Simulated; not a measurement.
Level of theory: DFT PBE, scalar-relativistic, plane waves, PAW. Cutoff 420 eV, Γ-centred 12×12×4 mesh (6-atom cell), Gaussian smearing of 0.10 eV, collinear spin.

Energies over the elements count from the elements' standard structures at the same level, with no fitted energy shifts. The references include crystalline Br.

Problem. Propose a candidate for a trigonal metal made of Br, Li and Ru, with a formation energy near −0.59 eV/atom, a density near 4.68 g/cm³ and a net moment near 0.5 μB per atom, in a cell of 6 atoms.

Solution. Li₂RuBr₃, space group P-3m1 (No. 164). Around Li lie 6 Br at 2.72–2.74 Å; around Ru lie 6 Br at 2.82 Å; Br on a site of symmetry 3m is surrounded by 3 Li at 2.74 Å and 3 Ru at 2.82 Å; around Br on a site of symmetry -3m lie 6 Li at 2.72 Å.

Space group P-3m1 (No. 164). a = 3.815 Å, b = 3.815 Å, c = 9.977 Å, α = 90.00°, β = 90.00°, γ = 120.00°
```csv
atom,site,symmetry,x,y,z
Li,2d,3m.,0.6667,0.3333,0.6602
Ru,1a,-3m.,0.0000,0.0000,0.0000
Br,2d,3m.,0.6667,0.3333,0.1766
Br,1b,-3m.,0.0000,0.0000,0.5000
```

The volume per atom is 20.95 Å³ and the density is 4.68 g/cm³. The formation energy is −0.59 eV/atom. The gap on the 12×12×4 mesh of the 6-atom cell is 0 eV (a metal), the net moment per atom is 0.50 μB and the moment by site is Ru 2.5; Br 0.1 (×2) μB.

The cell was found from a structure generator's guess, not taken from experiment. The answer needn't be unique; the calculation gave this one.

The reference form of Br is held partly by dispersion forces, which this level lacks. Another magnetic order may lie lower. Symmetry constrained the relaxation, so the result can be a saddle point. Site moments count only spheres around the atoms; the net moment includes the space between them.

Time and hardware: of two of the runs behind this (PBE cell relaxation; inputs of 6 atoms), the shorter needed 21 s of wall time and the longer 45 s, on one thread of AMD EPYC 9R45 (Zen 5). Launch command: `dft run input.yaml --threads 1 --pin off --max-ram 2560MiB --backend cpu --events-out ev --progress --plain --runs-dir out`. The hosts were shared, so the times are rough. The program was a development build.
